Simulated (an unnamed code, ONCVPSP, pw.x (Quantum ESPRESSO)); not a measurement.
## Ge: does the ONCV potential hold in the solid?

* Element: germanium (Ge)
* Generator: ONCVPSP 4.0.1
* Type: optimised norm-conserving Vanderbilt (ONCV)
* Functional: PBE
* Relativity: scalar-relativistic
* Frozen core: [Ar] 3d10
* Valence charge: 4
* Reference configuration: 4s1 4p3
* Partial waves: 4s: rc 1.65 bohr, ncon 4, nbas 8, qcut 4.1 1/bohr, 2 projectors, debl 2.9 Ha; 4p: rc 2.05 bohr, ncon 3, nbas 7, qcut 4.3 1/bohr, 2 projectors, debl 1.7 Ha; d scattering state at 0.14 Ha: rc 1.90 bohr, ncon 3, nbas 7, qcut 5.5 1/bohr, 2 projectors, debl 2.3 Ha
* Local potential: polynomial inside 1.25 bohr (lpopt 5, dvloc0 2 Ha)
* Core correction: Teter function, fcfact 4.25, rcfact 1.05

Crystal test: fcc Ge in pw.x 7.5, no spin, 13³ k-points, Fermi–Dirac smearing 0.01 Ry, cutoffs 80/320 Ry. The lattice is a test structure that the element need not adopt, and mesh and smearing are coarse.

pw.x input:

```
&control
  calculation='scf', prefix='x', pseudo_dir='./', outdir='./tmp', tstress=.true., disk_io='none'
/
&system
  ibrav=0, nat=1, ntyp=1, ecutwfc=80, ecutrho=320, nbnd=9,
  occupations='smearing', smearing='fd', degauss=0.01
/
&electrons
  conv_thr=1e-09, mixing_beta=0.4, electron_maxstep=70
/
ATOMIC_SPECIES
Ge 1.0 Ge.UPF
CELL_PARAMETERS angstrom
  0.00000000 2.13906472 2.13906472
  2.13906472 0.00000000 2.13906472
  2.13906472 2.13906472 0.00000000
ATOMIC_POSITIONS crystal
Ge 0.0000 0.0000 0.0000
K_POINTS automatic
13 13 13 0 0 0
```

```bash
pw.x < Ge.scf.in > Ge.scf.out
```

Q: How does the run end?

A: It converges; the pressure is -0.49 GPa against 0.01 GPa from all-electron LAPW. The generator flags a localised state at positive energy (d at 15 eV). The log shows:

```
     charge density cutoff     =     320.0000  Ry
     scf convergence threshold =      1.0E-09
     Exchange-correlation= PBE
     number of k points=    84  Fermi-Dirac smearing, width (Ry)=  0.0100
     iteration #  1     ecut=    80.00 Ry     beta= 0.40
     c_bands:  1 eigenvalues not converged
     c_bands:  1 eigenvalues not converged
     c_bands:  1 eigenvalues not converged
     c_bands:  1 eigenvalues not converged
     [... 1 repeated lines left out ...]
     total energy              =      -8.44763050 Ry
     estimated scf accuracy    <       0.00333458 Ry
     iteration #  2     ecut=    80.00 Ry     beta= 0.40
     total energy              =      -8.44736365 Ry
     estimated scf accuracy    <       0.00100185 Ry
     iteration #  3     ecut=    80.00 Ry     beta= 0.40
     total energy              =      -8.44741048 Ry
     estimated scf accuracy    <       0.00000072 Ry
     iteration #  4     ecut=    80.00 Ry     beta= 0.40
     [... 3 repeated lines left out ...]
     total energy              =      -8.44741302 Ry
     estimated scf accuracy    <          7.4E-09 Ry
     iteration #  5     ecut=    80.00 Ry     beta= 0.40
     total energy              =      -8.44741303 Ry
     estimated scf accuracy    <          2.0E-09 Ry
     iteration #  6     ecut=    80.00 Ry     beta= 0.40
     the Fermi energy is     7.4750 ev
!    total energy              =      -8.44741303 Ry
     estimated scf accuracy    <          6.7E-11 Ry
     smearing contrib. (-TS)   =      -0.00214508 Ry
     The total energy is F=E-TS. E is the sum of the following terms:
     one-electron contribution =       3.50468892 Ry
     hartree contribution      =       0.09339028 Ry
     xc contribution           =      -2.96945799 Ry
     ewald contribution        =      -9.07388917 Ry
     convergence has been achieved in   6 iterations
          total   stress  (Ry/bohr**3)                   (kbar)     P=       -4.90
     Message from routine punch:
     Nothing written, as per user request (disk_io='none')
```

One of the runs behind this, made with ONCVPSP, took 3.6 s of wall time on one thread of Intel Xeon Platinum 8488C. Command: `oncvpsp.x < Ge.dat > Ge.out`. The host was shared, so the time is rough.
